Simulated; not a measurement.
Computed with an electronic-structure code, DFT PBE, scalar-relativistic, plane waves, PAW. Settings: cutoff 420 eV, Γ-centred meshes spaced at most about 0.3 Å⁻¹ (2π included), Gaussian smearing. No spin polarisation in the final relaxations.

These are static total energies at zero pressure.

Two forms of Sn₃GeO₈ were relaxed alike.

A. Space group Immm (No. 71), orthorhombic, a = 6.312 Å, b = 6.710 Å, c = 6.727 Å. Sn on a site of symmetry mmm has 6 O at 2.04–2.10 Å; around Sn on a site of symmetry 2mm lie 6 O at 2.05–2.11 Å; Ge is surrounded by 6 O at 1.93–2.00 Å; around O on a site of symmetry m2m lie 1 Ge at 2.00 Å and 2 Sn at 2.08 Å; O on a second site of symmetry m2m is surrounded by 3 Sn at 2.04–2.05 Å; 1 more site not described.

B. Space group Cmmm (No. 65), orthorhombic, a = 6.692 Å, b = 6.721 Å, c = 6.319 Å. Sn on a site of symmetry mmm has 6 O at 2.06–2.10 Å; Sn on a site of symmetry mm2 is surrounded by 6 O at 2.07–2.10 Å; Ge is surrounded by 6 O at 1.94–1.96 Å; O on a site of symmetry 2mm is surrounded by 1 Ge at 1.96 Å and 2 Sn at 2.07 Å; around O on a second site of symmetry 2mm lie 3 Sn at 2.06–2.07 Å; 1 more site not described.

Question: Which arrangement of the elements on these sites is preferred, and by what margin?

Answer: B is lower, by 4 meV/atom. The two share one framework of sites and differ in which element sits where. A has Sn and Ge ordered on rutile sites, space group Immm (No. 71), 11.9 Å³/atom and a gap of 0.67 eV on its mesh; B has Sn and Ge ordered on rutile sites, space group Cmmm (No. 65), 11.8 Å³/atom and a gap of 0.63 eV. Counting O atoms around Ge and Sn (those within 1.25 times the shortest such distance or 1.15 times the sum of covalent radii, 1.27 where that leaves under three), A and B both have Sn 6, Ge 6. Both come from invented guesses.

Kohn–Sham gaps at this level usually fall short of measured ones. Cells relaxed within their symmetry can be saddle points.

Timing: of two of the runs behind this (PBE cell relaxation; inputs of 12 atoms), the shorter took 2.2 min of wall time and the longer 2.4 min, on one thread of Intel Xeon at 2.5 GHz (Skylake/Cascade Lake). Launch command: `dft run input.yaml --threads 1 --pin off --max-ram 2560MiB --backend cpu --events-out ev --progress --plain --runs-dir out`. The hosts were shared, so the times are rough. The program was a development build.
